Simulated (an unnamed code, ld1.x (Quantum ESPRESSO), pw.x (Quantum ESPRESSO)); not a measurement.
# Equation-of-state test of one PAW potential (promethium)

ld1.x (Quantum ESPRESSO) 7.5 input, shortened:

```
&input
   title='Pm', zed=61., rel=1, dft='PBE', iswitch=3,
   config='[Xe] 4f5 5d0 6s1.5 6p0.5'
 /
 &inputp
   pseudotype=3, lpaw=.true., tm=.true., lloc=-1, rcloc=2.05,
   nlcc=.true., new_core_ps=.true.,
   which_augfun='PSQ', rmatch_augfun=0.90
 /
8
5S  1  0   2.00   0.00  1.85  2.30  0.0
6S  2  0   1.50   0.00  1.85  2.30  0.0
5P  2  1   6.00   0.00  2.40  3.20  0.0
6P  3  1   0.50   0.00  2.40  3.20  0.0
5D  3  2   0.00   0.00  2.90  3.60  0.0
5D  3  2   0.00   0.75  2.90  3.60  0.0
4F  4  3   5.00   0.00  1.25  1.35  0.0
4F  4  3   0.00   0.15  1.25  1.35  0.0
 &test
   configts(1)='4f5 5s2 5p6 5d0 6s1.5 6p0.5'
 /
```

Atomic tests: configuration tests: test run stopped at test 3 of 7 (negative rho); lowest eigenvalue of the overlap operator: -1.63 (d channel); it is negative, so in a basis up to 400 Ry S is not positive definite; density cutoff estimated by the generator: 664 Ry.

Crystal test: fcc Pm in pw.x 7.5, no spin, 12³ k-points, Fermi–Dirac smearing 0.01 Ry, cutoffs 170/900 Ry. The lattice is a test structure that the element need not adopt, and mesh and smearing are coarse. Spin polarisation and strong correlation are left out, which matters for this element.

pw.x input:

```
&control
  calculation='scf', prefix='x', pseudo_dir='./', outdir='./tmp', tstress=.true., disk_io='none'
/
&system
  ibrav=0, nat=1, ntyp=1, ecutwfc=170, ecutrho=900, nbnd=15,
  occupations='smearing', smearing='fd', degauss=0.01
/
&electrons
  conv_thr=1e-09, mixing_beta=0.4, electron_maxstep=70
/
ATOMIC_SPECIES
Pm 1.0 Pm.UPF
CELL_PARAMETERS angstrom
  0.00000000 2.32351429 2.32351429
  2.32351429 0.00000000 2.32351429
  2.32351429 2.32351429 0.00000000
ATOMIC_POSITIONS crystal
Pm 0.0000 0.0000 0.0000
K_POINTS automatic
12 12 12 0 0 0
```

```bash
pw.x < Pm.scf.in > Pm.scf.out
```

Problem. How does the run end?

Solution. Failed (cdiaghg: S matrix not positive definite). The atomic test gives a lowest overlap eigenvalue of -1.63 in the d channel. The largest radius (3.60 bohr) exceeds half the bond length (3.10 bohr), so the spheres overlap, which is one possible source of error among others. The ghost test of this file was not conclusive. Its overlap operator is not positive definite. Atomic configuration tests: test run stopped at test 3 of 7 (negative rho). The log shows:

```
Message from routine setup:
     using ibrav=0 with symmetry is DISCOURAGED, use correct ibrav instead
     lattice parameter (alat)  =       6.2095  a.u.
     unit-cell volume          =     169.3022 (a.u.)^3
     number of electrons       =        15.00
     number of Kohn-Sham states=           15
     kinetic-energy cutoff     =     170.0000  Ry
     charge density cutoff     =     900.0000  Ry
     scf convergence threshold =      1.0E-09
     Exchange-correlation= SLA  PW   PBX  PBC
     number of k points=    72  Fermi-Dirac smearing, width (Ry)=  0.0100
     iteration #  1     ecut=   170.00 Ry     beta= 0.40
     Error in routine cdiaghg (38):
     S matrix not positive definite
```
